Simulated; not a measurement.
The calculation used an electronic-structure code, DFT PBE, scalar-relativistic, plane waves, PAW. All cells share a 420 eV cutoff and Γ-centred k meshes spaced about 0.3 Å⁻¹ or finer (0.25 for metals, 2π included). No spin polarisation.

All energies are static (0 K, no zero-point motion).

Two relaxed structures of Hg₂SbI:

A.

```yaml
crystal:
  lattice:
    - [5.01860, 0.00000, 0.00000]
    - [0.00000, 5.01860, 0.00000]
    - [0.00000, 0.00000, 5.64806]
  atoms:
    - { symbol: Hg, position: [0.50000, 0.00000, 0.11879] }
    - { symbol: Hg, position: [0.00000, 0.50000, 0.11879] }
    - { symbol: Sb, position: [0.50000, 0.50000, 0.35839] }
    - { symbol: I, position: [0.00000, 0.00000, 0.72642] }
```

B.

```yaml
crystal:
  lattice:
    - [5.44367, 0.00000, 0.00000]
    - [-2.72184, 4.71436, 0.00000]
    - [0.00000, 0.00000, 6.16466]
  atoms:
    - { symbol: Hg, position: [0.33333, 0.66667, 0.00000] }
    - { symbol: Hg, position: [0.66667, 0.33333, 0.00000] }
    - { symbol: Sb, position: [0.00000, 0.00000, 0.00000] }
    - { symbol: I, position: [0.00000, 0.00000, 0.50000] }
```

**Question.** Which is lower in energy, and by how much?

**Answer.** A is lower, by 43 meV/atom. A has space group P4mm (No. 99), 35.6 Å³/atom and no gap on its mesh; B has space group P6/mmm (No. 191), 39.6 Å³/atom and no gap. Counting I or Sb atoms around Hg (for each partner element, those within 1.25 times its shortest distance or 1.15 times the sum of covalent radii, where it is the nearest in units of that sum or under 1.3; a plus sign parts groups by distance over the sum of covalent radii), A has Hg 2+2 and B has Hg 3. In A, Hg is surrounded by 2 Sb at 2.85 Å, 2 I at 3.35 Å and 4 Hg at 3.55 Å; Sb is surrounded by 4 Hg at 2.85 Å; around I lie 4 Hg at 3.35 Å. In B, around Hg lie 3 Sb at 3.14 Å and 3 Hg at 3.14 Å; Sb is surrounded by 2 I at 3.08 Å and 6 Hg at 3.14 Å; I has 2 Sb at 3.08 Å. Both come from trial cells of a structure search, whose lowest cell (R3m, 40.2 Å³/atom) lies 68 meV/atom below the lower of the two.

No dispersion correction is applied, so the spacing and binding between layers, chains or molecules are poorly described (P4mm), and this can change margins and order among such cells. These runs have no spin–orbit coupling, which can matter for Hg, I and Sb. Cells relaxed within their symmetry can be saddle points. Some structure types and database cells were kept out of the candidates from the start, so a known form may be missing.

Cost: 3 of the runs behind this (PBE cell relaxation; inputs of 4 atoms) took 81 s to 9.7 min of wall time each, on one thread of Arm Neoverse V2. Launch command: `dft run input.yaml --threads 1 --pin off --max-ram 2560MiB --backend cpu --events-out ev --progress --plain --runs-dir out`. The hosts were shared, and the program was a development build.
